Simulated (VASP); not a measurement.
# GaAs, projections on local functions: which settings are enough?

GaAs, F-43m (no. 216), 2 atoms in the cell. PBE, projections on local functions; PAW potentials As, Ga_d (PBE set). VASP 6.6.1.

Wanted: filling of the local functions (per spin) within 0.005.

POSCAR:
```
GaAs
1.0
    0.0000000000      2.8268500000      2.8268500000
    2.8268500000      0.0000000000      2.8268500000
    2.8268500000      2.8268500000      0.0000000000
As Ga
1 1
Direct
    0.7500000000      0.7500000000      0.7500000000
    0.0000000000      0.0000000000      0.0000000000
```

The series start from Cutoff ENCUT (eV): 500; k mesh: 6 × 6 × 6. Each series keeps the choices made before it, and each single choice may use up half of a tolerance. Times cover all steps of a run.

## Cutoff ENCUT (eV)

| Cutoff ENCUT (eV) | Filling of the local functions (per spin), largest deviation | Time (s) |
|---|---|---|
| 250 | 0.0312 | 5.8 |
| 300 | 0.0245 | 6.1 |
| 350 | 0.0182 | 6.1 |
| 400 | 0.0132 | 8.0 |
| 500 | 0.0063 | 9.3 |
| 600 | 0.0026 | 10 |
| 750 (reference) | 0.0000 | 16 |

Chosen: 750; the next looser run is off by more than half of the tolerance, so convergence isn't shown beyond this value.

## k mesh

| k mesh | Filling of the local functions (per spin), largest deviation | Time (s) |
|---|---|---|
| 3 × 3 × 3 | 0.0228 | 9.2 |
| 4 × 4 × 4 | 0.0095 | 9.6 |
| 5 × 5 × 5 | 0.0043 | 12 |
| 6 × 6 × 6 | 0.0020 | 16 |
| 7 × 7 × 7 | 0.0009 | 16 |
| 9 × 9 × 9 (reference) | 0.0000 | 24 |

Chosen: 6 × 6 × 6, the loosest value from which every tighter one stays within half of the tolerance.

## All choices together

| Input | Filling of the local functions (per spin), largest deviation | Time (s) |
|---|---|---|
| program defaults, k points 0.5 per Å apart (naive) | 0.0329 | 2.8 |
| chosen settings | 0.0020 | 16 |
| reference settings throughout | 0.0000 | 24 |

The chosen settings stay within the tolerance of the reference run, but the reference itself isn't shown to be converged in: Cutoff ENCUT (eV).

## The input

INCAR.step1:
```
PREC = Accurate
ENCUT = 750
EDIFF = 1E-6
ISMEAR = 0
SIGMA = 0.02
LASPH = T
LREAL = F
ALGO = Normal
NELM = 120
LWAVE = T
LCHARG = F
NBANDS = 20
KPAR = 2
GGA = PE
```

INCAR.step2:
```
SYSTEM = GaAs
ALGO = None
EDIFF = 1E-6
ENCUT = 750
GGA = PE
ISMEAR = 0
ISTART = 1
LASPH = .TRUE.
LCHARG = .FALSE.
LOCPROJ = "1 : s : Pr
1 : p : Pr
2 : s : Pr
2 : p : Pr"
LREAL = .FALSE.
LWAVE = .FALSE.
NBANDS = 20
NELM = 1
PREC = Accurate
SIGMA = 0.02
```

INCAR.step3:
```
SYSTEM = GaAs
ALGO = None
EDIFF = 1E-6
ENCUT = 750
GGA = PE
ISMEAR = 0
ISTART = 1
LASPH = .TRUE.
LCHARG = .FALSE.
LOCPROJ = "1 : s : Hy 1 2.0
1 : p : Hy 1 2.0
2 : s : Hy 1 2.0
2 : p : Hy 1 2.0"
LREAL = .FALSE.
LWAVE = .FALSE.
NBANDS = 20
NELM = 1
PREC = Accurate
SIGMA = 0.02
```

KPOINTS:
```
Automatic mesh
0
Gamma
  6 6 6
  0 0 0
```

Commands (each step's output is kept before the next begins):
```
cat potpaw_PBE.64/As/POTCAR potpaw_PBE.64/Ga_d/POTCAR > POTCAR
cp INCAR.step1 INCAR
mpirun -np 2 vasp_std > vasp.out
cp INCAR.step2 INCAR
mpirun -np 1 vasp_std > vasp.out
cp INCAR.step3 INCAR
mpirun -np 1 vasp_std > vasp.out
```

Limits: the functions overlap and don't span all filled states, so the fillings needn't add up to the electrons.

The chosen input took VASP 6.6.1 16 s on 2 cores (Intel Xeon 6975P-C (Granite Rapids)), a shared host.

## An input that fails: projector of a shell that the potential lacks

VASP's message: LPRJ_READER: function: 1 no state with L= 3 on species As.

Changes against the starting input:
```
(step 2)
- LOCPROJ = "1 : s : Pr
1 : p : Pr
2 : s : Pr
2 : p : Pr"
+ LOCPROJ = 1 : f : Pr
```
